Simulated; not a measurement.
The computed numbers are results of PBE, scalar-relativistic (collinear spin) in a plane-wave PAW code at 420 eV, Γ-centred 10×10×8 mesh, 0.05 eV Gaussian smearing. The datasets are the program's generated set soft_2.

A compound XGe2 has these computed properties.

```
Space group                                           : P6/mmm (No. 191)
Conventional cell                                     : a = 4.415 Å, b = 4.415 Å, c = 4.217 Å, α = 90.00°, β = 90.00°, γ = 120.00°
Volume                                                : 23.73 Å³/atom
Band gap                                              : zero (metallic)
Density of states at the Fermi level                  : 0.62 states/(eV·atom)
Magnetic state                                        : ferromagnetic
Site spin moments                                     : X 6.73 μB
Spin moment of the cell                               : 6.87 μB
Bader charges                                         : X 1.26; Ge -0.63 e
f electrons (orthogonalised atomic orbitals)          : X 6.79
Formation energy from the elements (0 K, uncorrected) : -0.53 eV/atom
Bulk modulus (Birch–Murnaghan)                        : 44 GPa
Pressure derivative B0′                               : 5.1
```

Sites: X on 1a, Ge on 2d.

Problem. Which element is X?
A. Eu
B. Tb
C. Gd
D. Sm

Solution. A. X is Eu, so the compound is EuGe2.

This is a trial structure made by placing the elements on a prototype's sites, so it needn't be the stable form.

Without a U the 4f levels of Eu lie too near the Fermi level, so their share of the states there, and what hangs on it, is overstated. No spin–orbit coupling, a notable omission for heavy elements. The run wasn't fully tested for a lower electronic state. Site moments are of spin, integrated over atomic spheres. The moments were started parallel, and the real magnetic order may be another.

Timing: 8 of the runs behind this (inputs of 3 atoms) took 36 to 49 s of wall time each (median 43 s), on 2 threads of Arm Neoverse V2. Launch command: `dft run input.yaml --threads 2 --pin off --max-ram 2662MiB --backend cpu --events-out ev --progress --plain --runs-dir out`. The hosts were shared with other jobs. The program was a development build.
